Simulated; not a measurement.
# Strain and the gap of PbI2 (CdI2 type)

PbI2 in the CdI2 structure, relaxed with r2SCAN+rVV10. It is trigonal, P-3m1 (No. 164); a = 4.564 Å, c = 7.048 Å in the conventional setting, 42.38 Å³ an atom. Pb is surrounded by 6 I at 3.24 Å; I is surrounded by 3 Pb at 3.24 Å.

The axes x, y and z are those of this cell:
```yaml
crystal:
  lattice:
    - [4.56408, 0.00000, 0.00000]
    - [-2.28204, 3.95261, 0.00000]
    - [0.00000, 0.00000, 7.04751]
  atoms:
    - { symbol: Pb, position: [0.00000, 0.00000, 0.00000] }
    - { symbol: I, position: [0.33333, 0.66667, 0.26671] }
    - { symbol: I, position: [0.66667, 0.33333, 0.73329] }
```

Unstrained: PBE gives a direct gap of 2.231 eV at A. The r2SCAN gap is direct at A: 2.626 eV. HSE06 gives a direct gap of 2.934 eV at A. Meshes: PBE 6×6×4, r2SCAN 6×6×4, HSE06 6×6×4. Strains are changes of length per length, and xy shears are angles. After each strain the atoms were relaxed again with r2SCAN+rVV10 in this cell and within any symmetry left, so distortions that break it or need a larger cell weren't tested; points keep the names that they have in the unstrained zone. Calculated for a static, non-magnetic cell.

Changes of the least gap in eV (an overlap counts as a negative gap):

| strain | volume change (%) | space group | PBE | r2SCAN | HSE06 |
| --- | --- | --- | --- | --- | --- |
| uniaxial -3.0 % along z | -3.0 | P-3m1 | -0.099 | -0.105 | -0.106 |
| xy shear, engineering strain (angle) -0.5 % | 0.0 | P-1 | -0.001 | 0.000 | 0.000 |
| uniaxial -5.0 % along x | -5.0 | C2/m | -0.089 | -0.091 | -0.119 |
| epitaxial -1.0 % in the xy plane, free normal strain +0.93 % | -1.1 | P-3m1 | +0.014 | +0.020 | +0.007 |
| isotropic -0.5 % on every length | -1.5 | P-3m1 | -0.026 | -0.025 | -0.032 |

Uniaxial -3.0 % along z, other directions held. HSE06: the gap goes from 2.934 to 2.828 eV (-0.106 eV). Stress change with PBE, compression positive: xx +0.39, yy +0.39, zz +0.68 GPa.

Xy shear, engineering strain (angle) -0.5 %. HSE06: the gap goes from 2.934 to 2.934 eV (0.000 eV). Stress change with PBE, compression positive: xx 0.00, yy 0.00, zz +0.01, xy +0.05 GPa.

Uniaxial -5.0 % along x, other directions held. HSE06: the gap goes from 2.934 to 2.815 eV (-0.119 eV). Stress change with PBE, compression positive: xx +1.64, yy +0.61, zz +0.68, yz -0.21 GPa.

Epitaxial -1.0 % in the xy plane, free normal strain +0.93 %. HSE06: the gap goes from 2.934 to 2.941 eV (+0.007 eV). Stress change with PBE, compression positive: xx +0.30, yy +0.30, zz +0.04 GPa.

Isotropic -0.5 % on every length. HSE06: the gap goes from 2.934 to 2.902 eV (-0.032 eV). Stress change with PBE, compression positive: xx +0.26, yy +0.26, zz +0.21 GPa. For HSE06, dE_g/d ln V = 2.1 eV over this step.

Spin-orbit coupling is left out; in compounds of Pb, Bi, Tl or Hg it can lower a gap by up to about 1 eV, split its edges or invert the bands.

The meshes of the hybrids are coarse, so their gaps aren't converged to the digits shown.

Wall-clock times with 3 atoms in the input: PBE single point (6 runs), 2 to 5.5 s each; r2SCAN single point (6 runs), 4.2 to 12 s each; HSE06 single point (6 runs), 2.1 to 6.9 min each. They ran on 4 threads of Arm Neoverse V1. Launch command: `dft run input.yaml --threads 4 --pin off --max-ram 4608MiB --backend cpu --events-out ev --progress --plain --runs-dir out`. This isn't a like-for-like benchmark. The hosts were shared, and the program was a development build.
